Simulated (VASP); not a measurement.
# InAs: core levels, initial state, by functional and GGA

InAs, F-43m (no. 216), 2 atoms in the cell.

| Functional | GGA | LASPH | Core level of As (eV) | Core level of In (eV) | Time (s) |
|---|---|---|---|---|---|
| LDA | CA | True | 34.96 | 428.12 | 5.2 |
| PBE | PE | True | 34.80 | 428.12 | 7.3 |
| PBEsol | PS | True | 34.76 | 428.21 | 6.8 |
| RPBE | RP | True | 34.90 | 428.08 | 8.0 |
| PBE | PE | False | 34.80 | 428.12 | 6.0 |

Limits: Levels are depths of In 3d, As 3d below the Fermi level.

## Input of the first row

INCAR:
```
ALGO     = Normal         # electronic algorithm
EDIFF    = 1E-7           # SCF threshold, eV
ENCUT    = 400            # plane-wave cutoff, eV
GGA      = CA             # functional
ICORELEVEL= 1            
ISMEAR   = 0              # smearing method
KPAR     = 2            
LASPH    = True           # aspherical terms in the spheres
LCHARG   = False          # write CHGCAR
LREAL    = False          # projectors in reciprocal space
LWAVE    = False          # write WAVECAR
NELM     = 120            # most SCF steps
PREC     = Accurate       # precision mode
SIGMA    = 0.02           # smearing width, eV
```

KPOINTS:
```
k-points
0
Gamma
  7 7 7
```

POSCAR:
```
InAs
1.0
    0.0000000000      3.0180000000      3.0180000000
    3.0180000000      0.0000000000      3.0180000000
    3.0180000000      3.0180000000      0.0000000000
In As
1 1
Direct
    0.0000000000      0.0000000000      0.0000000000
    0.7500000000      0.7500000000      0.7500000000
```

Commands:
```
cat potpaw_LDA.64/In_d/POTCAR potpaw_LDA.64/As/POTCAR > POTCAR
mpirun -np 2 vasp_std > vasp.out
```

Changes of the last row against the first:
```
- GGA = CA
- LASPH = True
+ GGA = PE
+ LASPH = False
- cat potpaw_LDA.64/In_d/POTCAR potpaw_LDA.64/As/POTCAR > POTCAR
+ cat potpaw_PBE.64/In_d/POTCAR potpaw_PBE.64/As/POTCAR > POTCAR
```

VASP 6.6.1 took 5.2 s on 2 cores (Intel Xeon Platinum 8259CL @ 2.50GHz (Skylake/Cascade Lake)), a shared host.
